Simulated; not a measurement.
## Energy ranking of In₃GaN₂ structures

Computed with DFT PBE, scalar-relativistic, plane waves, PAW. Settings: cutoff 420 eV, Γ-centred meshes spaced at most about 0.3 Å⁻¹, and about 0.25 Å⁻¹ or finer for metals (2π included), Gaussian smearing. No spin polarisation.

Formation energies are uncorrected and refer to the elements' standard structures at the same level (N₂ as a molecule).

These are static total energies at zero pressure. Larger cells and other orderings weren't all tried, so the list isn't exhaustive.

Invented guesses were relaxed alike, and ends that match in structure were merged. ΔE counts from the first row. Coordination counts N atoms around Ga and In (those within 1.25 times the shortest such distance or 1.15 times the sum of covalent radii; a plus sign parts nearer from farther groups; the shortest distance is added where it is long for a bond; a slash parts the counts of unlike sites). The ends were matched against large subsets of the Crystallography Open Database and the Materials Project, so a missing match doesn't prove that a structure is unreported.

```csv
#,reached from,type and space group,atoms,Å³/atom,coordination,ΔE (meV/atom),gap on mesh (eV),in databases
1,Ce2NiGe3 type (P-6m2),P-6m2 (No. 187),6,27.1,"In 6 from 3.3 Å/6+6 from 4.0 Å, Ga 6+6 from 4.0 Å",0,0.00,no match
2,"RbAu3Se2 type (P-3m1), changed on relaxing",P6/mmm (No. 191),6,17.9,"In 4, Ga 6 from 3.6 Å",323,0.00,no match
3,random cell,P4/mmm (No. 123),6,45.2,"In 2/4 from 3.6 Å, Ga 2",690,0.00,no match
4,random cell,I4/mmm (No. 139),6,25.7,"In 2/8 from 3.7 Å, Ga 8 from 3.7 Å",748,0.00,no match
```

The lowest: Space group P-6m2 (No. 187), hexagonal, a = 5.662 Å, c = 5.858 Å. In on its first site is surrounded by 2 Ga at 2.93 Å, 3 In at 3.27 Å and 6 N at 3.32 Å; In on its second site has 2 In at 2.93 Å and 3 Ga at 3.27 Å; In on its third site has 2 In at 2.93 Å, 3 In at 3.27 Å and 6 N at 3.32 Å; around Ga lie 2 In at 2.93 Å and 3 In at 3.27 Å; around N lie 1 N at 1.11 Å and 6 In at 3.32 Å. Its energy over the elements is +0.34 eV/atom. It can't be a ground state, since the elements alone are lower. An observed structure of this formula, if there is one, may be missing.

```
CELL_PARAMETERS angstrom
5.66216 0.00000 0.00000
-2.83108 4.90358 0.00000
0.00000 0.00000 5.85789
ATOMIC_POSITIONS crystal
In 0.00000 0.00000 0.50000
In 0.33333 0.66667 0.00000
In 0.33333 0.66667 0.50000
Ga 0.00000 0.00000 0.00000
N 0.66667 0.33333 0.40503
N 0.66667 0.33333 0.59497
```

The second: Space group P6/mmm (No. 191), hexagonal, a = 6.281 Å, c = 3.150 Å. Around In lie 4 N at 2.40 Å, 6 In at 3.14–3.15 Å and 4 Ga at 3.51 Å; Ga has 2 Ga at 3.15 Å and 12 In at 3.51 Å; N has 6 In at 2.40 Å. Counting N atoms around Ga and In, the first has In 6 from 3.3 Å/6+6 from 4.0 Å, Ga 6+6 from 4.0 Å and the second has In 4, Ga 6 from 3.6 Å. The first holds N–N pairs as short as in free N₂ molecules (shortest 1.11 Å); in the second the shortest N–N distance is 3.15 Å. Cells relaxed within their symmetry can be saddle points. Some structure types and database cells were kept out of the candidates from the start, so a known form may be missing.
